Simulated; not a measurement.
# Collinear states of FePt

Level of theory: DFT PBE, scalar-relativistic, plane waves, PAW.

```
Fe Pt
1.0
     1.88293    1.88293    3.81393
     1.88293    3.81393    1.88293
     3.81393    1.88293    1.88293
Fe Pt
1 1
Cartesian
  0.0000 0.0000 0.0000
  3.7899 3.7899 3.7899
```

| Quantity | Value |
| --- | --- |
| plane-wave cutoff | 420 eV |
| Γ-centred k-mesh | 18×18×18 |
| occupation rule | Gaussian smearing, 0.1 eV |
| list of starting moments (μB, in atom order) | 3 0 |
| check for lower electronic states after the SCF | off |

All runs keep this geometry, which stands near equilibrium for the lowest state (largest force there 0.000 eV/Å, pressure 0.0 GPa) and needn't be a stable compound; relaxing each order would shift the differences by some 60 meV/atom, going by the pressures and a bulk modulus of about 150 GPa. A propagation vector, in units of the reciprocal vectors, doubles the cell, which takes an equally dense mesh. The large starts are 4.5 0 μB. The small starts are 0.5 0 μB. Spin–orbit coupling is left out, which for heavy magnetic ions can matter as much as these differences. Site moments are spin moments in atom-centred spheres that scale with the neighbour distance. The states are those that the runs reached from these starts; a lower one can exist.

**Question.** Starts tried: no spin; ferromagnetic; large parallel starting moments; antiferromagnetic, doubled cell, propagation vector (0, 0, 1/2); antiferromagnetic, doubled cell, propagation vector (0, 1/2, 1/2); antiferromagnetic, doubled cell, propagation vector (1/2, 1/2, 1/2); small parallel starting moments. Which state comes out lowest, and what are the moments?

**Answer.** The lowest state is ferromagnetic, reached from the start “ferromagnetic” and the start “large parallel starting moments” and the start “small parallel starting moments”, with site moments (μB) Fe +2.95, Pt +0.32.

| start | ends | energy above lowest (meV/atom) | site moments (μB) | gap on mesh (eV) | P (GPa) |
| --- | --- | --- | --- | --- | --- |
| no spin | non-magnetic | 367 | none over 0.05 | metal | -14.8 |
| ferromagnetic | ferromagnetic | 0.00 | Fe +2.95, Pt +0.32 | metal | 0.0 |
| large parallel starting moments | ferromagnetic | 0.00 | Fe +2.95, Pt +0.32 | metal | 0.0 |
| antiferromagnetic, doubled cell, propagation vector (0, 0, 1/2) | antiferromagnetic | 57.4 | Fe +2.83, Fe -2.83 | metal | -1.4 |
| antiferromagnetic, doubled cell, propagation vector (0, 1/2, 1/2) | antiferromagnetic | 120 | Fe +2.80, Pt -0.10, Fe -2.80, Pt +0.10 | metal | -0.5 |
| antiferromagnetic, doubled cell, propagation vector (1/2, 1/2, 1/2) | antiferromagnetic | 5.22 | Fe +2.89, Fe -2.89 | metal | -1.1 |
| small parallel starting moments | ferromagnetic | 0.00 | Fe +2.95, Pt +0.32 | metal | 0.0 |

Time and hardware: 7 timed runs behind this (PBE single point; inputs of 2 to 4 atoms) took 15 s to 2.6 min of wall time each (median 60 s), on one thread of Intel Xeon Platinum 8259CL (Skylake/Cascade Lake). Launch command: `dft run input.yaml --threads 1 --pin off --max-ram 2560MiB --backend cpu --events-out ev --progress --plain --runs-dir out`. The hosts were shared with other jobs. The program was a development build.
